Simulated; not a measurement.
input.yaml

```yaml
crystal:
  lattice:
    - [-1.4243177279, 1.4243177279, 1.4243177279]
    - [1.4243177279, -1.4243177279, 1.4243177279]
    - [1.4243177279, 1.4243177279, -1.4243177279]
  atoms:
    - { symbol: Cr, position: [0.0, 0.0, 0.0] }
hamiltonian:
  xc: pbe
  pseudopotentials:
    kind: paw
    paw:
      Cr: "pseudopotentials/Cr.paw"
basis:
  ecutwfc: 420
  fft_grid_basis: typed
kpoints:
  mp_grid: { grid: [25, 25, 25], shift: [0, 0, 0] }
magnetization:
  spin_polarized: false
scf:
  occupations: { method: fermi_dirac, width: 0.1 }
```

Output

```
Engine: dft, x86_64-unknown-linux-gnu
Pseudopotentials: kind: paw
Pseudopotential: Cr, paw, valence charge 14, recommended cutoff 420 eV (normal) 
Functional definition: PBE
  parameter kappa = 0.804
  parameter beta = 0.06672455060314922
  exchange = pbe_x(kappa = kappa, mu = beta*pi^2/3)
  correlation = pbe_c(beta = beta)
Crystal: 1 atoms, lattice volume = 11.558 Å³
Basis set: ecut = 420 eV, 225 PW (Γ)
Bands: 11, of which v1, the nominal top of the filled ones, is band 7 counted from 1 (6 counted from 0)
Symmetry: 48 space group operations
Space group: Im-3m (ITA 229), of the structure as read, at distance tolerance 2.3e-5 Å
k-points: 455 of 15625
Non-local potential: Cr, projectors of the file, l = 0: 3, l = 1: 2, l = 2: 3, l = 3: 1
PAW form: soft (Blöchl's): semilocal exchange-correlation on the pseudo side does not see the compensation charge
PAW one-centre angular grid: Cr, 590 points (default); XC on 64 Gauss nodes
Initial density: superposition of atomic densities (neutral atoms: chi_scale 0, normalization atom), corrected by the library's trained network
Initial wavefunctions: pseudopotential atomic-orbital guess
Functional: x = pbe(κ = 0.804, μ = 0.2195149727645171), c = pbe(β = 0.06672455060314922)
SCF iter   1: F=—  HF=-3377.747133 eV  |F-HF|=—  |Δ(HF+E_count)|=         —  Δρ=2.57e-3  dr2=1.07e-4  ethr=1.77e-3  ⟨swp⟩=4.0  Hψ=24619  notcnv=0
SCF iter   2: F=—  HF=-3377.747490 eV  |F-HF|=—  |Δ(HF+E_count)|=   3.57e-4  Δρ=1.30e-3  dr2=2.70e-5  ethr=7.67e-7  ⟨swp⟩=2.4  Hψ=10639  notcnv=0
SCF iter   3: F=—  HF=-3377.747647 eV  |F-HF|=—  |Δ(HF+E_count)|=   1.56e-4  Δρ=7.16e-4  dr2=3.93e-5  ethr=1.93e-7  ⟨swp⟩=2.0  Hψ=8235  notcnv=0
iter 4 did not close the SCF: its close was put off for the readings that it lacked (scf_convergence_deferred on its scf_iter line)
SCF iter   4: F=-3377.747640 eV  HF=-3377.747640 eV  |F-HF|=2.44e-8  |Δ(HF+E_count)|=   6.58e-6  Δρ=2.69e-5  dr2=3.15e-8  ethr=1.93e-7  ⟨swp⟩=2.8  Hψ=8586  notcnv=0
iter 5 did not close the SCF: its close was put off for the readings that it lacked (scf_convergence_deferred on its scf_iter line)
SCF iter   5: F=-3377.747640 eV  HF=-3377.747640 eV  |F-HF|=5.35e-9  |Δ(HF+E_count)|=   2.11e-9  Δρ=1.11e-5  dr2=9.10e-9  ethr=2.25e-10  ⟨swp⟩=2.0  Hψ=8295  notcnv=0
SCF iter   6: F=-3377.747640 eV  HF=-3377.747640 eV  |F-HF|=3.24e-10  |Δ(HF+E_count)|=  8.04e-10  Δρ=2.65e-6  dr2=5.25e-10  ethr=6.50e-11  ⟨swp⟩=1.0  Hψ=12557  notcnv=0
SCF 1 converged in 6 iterations: F = -3377.747640 eV  dr2 = 5.25e-10
SCF converged after 6 iterations
Free energy (F): -3377.747640 eV
Harris-Foulkes:  -3377.747640 eV  (|F-HF|=3.24e-10)
Internal energy: -3377.723035 eV  (E = F + TS)
E sigma→0 (E₀):  -3377.735337 eV
Entropy (-TS):   -0.024605 eV (-24.605 meV/atom)
Fermi energy:    19.437329 eV
--- Per-component energies (eV) ---
  E_band       = -144.592723
  E_kinetic    = 343.439682
  E_local      = -1175.111098  (includes V_loc(G=0)·N_el)
  E_nonlocal   = 78.363633
  E_hartree    = 513.367892
  E_xc         = -140.276139
  E_vxc        = -178.994144  (∫ρ·V_xc dr)
  E_paw        = -1194.693335  (= ΣΔE_a)
  E_vpaw       = -239.025866  (= ΣTr[D̂ρ^β])
  E_aug_tail   = 0.000305  (compensation charges beyond the density's cutoff)
  E_ewald      = -1802.813974
  E_smearing   = -0.024605  (= −TS)
  E_closure    = 0.000000  (closes the sum)
  Σ components = -3377.747640   (vs F -3377.747640, Δ=0.00e0)
```

Cost: the run behind this took 4.6 s on one thread (processor not recorded). The program was a development build.
